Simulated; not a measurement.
What does this script print? It uses an electronic-structure code through its Python package.

`bepd.py`:
```python
"""Relaxed energies of BePd in several structure types."""

import csv

import dft as az
import numpy as np
import spglib

SETTINGS = {
    "tolerance": 1e-09,
    "xc": "lda",
    "ecut": 500,
    "k_spacing": 0.14,
    "smearing": "gaussian",
    "sigma": 0.1,
}


def nias(A, B, a):
    return (
        az.Lattice.from_parameters(a, a, 1.6 * a, alpha=90, beta=90, gamma=120)
        .space_group(194)
        .atom(A, [0, 0, 0])
        .atom(B, [1 / 3, 2 / 3, 0.25])
    )


def cscl(a_site, b_site, a):
    return (
        az.Lattice.cubic(a)
        .space_group(221)
        .atom(a_site, [0, 0, 0])
        .atom(b_site, [0.5, 0.5, 0.5])
    )


def zincblende(a_site, b_site, a):
    return (
        az.Lattice.fcc(a)
        .space_group(216)
        .atom(a_site, [0, 0, 0])
        .atom(b_site, [0.25, 0.25, 0.25])
        .primitive()
    )


def solve(name, crystal):
    calc = (
        crystal.calculation()
        .scf(tolerance=SETTINGS["tolerance"])
        .functional(SETTINGS["xc"])
        .basis(SETTINGS["ecut"])
        .kpoints(spacing=SETTINGS["k_spacing"])
        .occupations(SETTINGS["smearing"], width=SETTINGS["sigma"])
        .stress()
        .band_table()
    )
    calc = calc.relax(force_tolerance=0.02, max_steps=60, cell=True)
    return calc.run(threads=1)


def space_group(outcome):
    sites = outcome.report["lattice"]["sites"]
    kinds = sorted({site["symbol"] for site in sites})
    cell = (outcome.lattice.cell_ang, [site["position_frac"] for site in sites], [kinds.index(site["symbol"]) for site in sites])
    return spglib.get_spacegroup(cell, symprec=0.01)


def volume_per_atom(outcome):
    return abs(np.linalg.det(outcome.lattice.cell_ang)) / len(outcome.lattice.sites)


def main() -> None:
    # a is a first guess in angstrom
    phases = {}
    phases["NiAs"] = nias("Be", "Pd", 3.24)
    phases["CsCl"] = cscl("Be", "Pd", 2.81)
    phases["zincblende"] = zincblende("Be", "Pd", 4.89)

    done = {}
    for name, crystal in phases.items():
        try:
            done[name] = solve(name, crystal)
        except az.NonConvergedError as error:
            print(name, "did not converge:", str(error)[:120])

    energy = {name: o.report["energy_sigma0_ev"] / len(o.lattice.sites) for name, o in done.items()}
    lowest = min(energy.values())
    rows = [(name, len(o.lattice.sites), 1000 * (energy[name] - lowest), space_group(o), volume_per_atom(o)) for name, o in done.items()]
    rows.sort(key=lambda row: row[2])
    with open("prototypes.csv", "w", newline="") as handle:
        writer = csv.writer(handle)
        writer.writerow(["phase", "atoms", "dE (meV/atom)", "space group", "V (A^3/atom)"])
        writer.writerows([round(v, 4) if isinstance(v, float) else v for v in row] for row in rows)
    print(open("prototypes.csv").read())
    print("order:", " < ".join(row[0] for row in rows))


if __name__ == "__main__":
    main()
```

```console
$ python bepd.py
DeckWarning: relax.cell: scf.convergence.dr2_threshold = 1e-9 eV is looser than the 4e-10 eV advised for a relaxation that steers and ends on the stress (1e-10 eV for each atom of the cell: 4). What an SCF threshold leaves in a stress goes as its square root, and in the free energy as the threshold itself, and one threshold admits the most on a small cell: of the crystals measured, under no hybrid functional and no lock of the moments, on runs that ended without the residual-converged pass, on [...]
DeckWarning: relax.cell: scf.convergence.dr2_threshold = 1e-9 eV is looser than the 2e-10 eV advised for a relaxation that steers and ends on the stress (1e-10 eV for each atom of the cell: 2). What an SCF threshold leaves in a stress goes as its square root, and in the free energy as the threshold itself, and one threshold admits the most on a small cell: of the crystals measured, under no hybrid functional and no lock of the moments, on runs that ended without the residual-converged pass, on [...]
phase,atoms,dE (meV/atom),space group,V (A^3/atom)
CsCl,2,0.0,Pm-3m (221),10.6573
NiAs,4,220.4367,P6_3/mmc (194),11.2826
zincblende,2,994.0291,F-43m (216),14.4297

order: CsCl < NiAs < zincblende
```
(Warnings from the package without file and line, shortened.)

By space group at the end of each run: Pm-3m (+0 meV an atom, 10.7 Å³), P6_3/mmc (+220 meV an atom, 11.3 Å³) and F-43m (+994 meV an atom, 14.4 Å³).

The cells are built on prototypes, so most aren't the phase found in nature. Rows bear the name of their start, and a relaxation keeps or raises the symmetry. Differences under about 40 meV an atom lie within the error of mesh and functional. Run time: 2.2 min on 1 thread of Arm Neoverse V2, with other jobs on the host, peak memory 0.51 GiB.
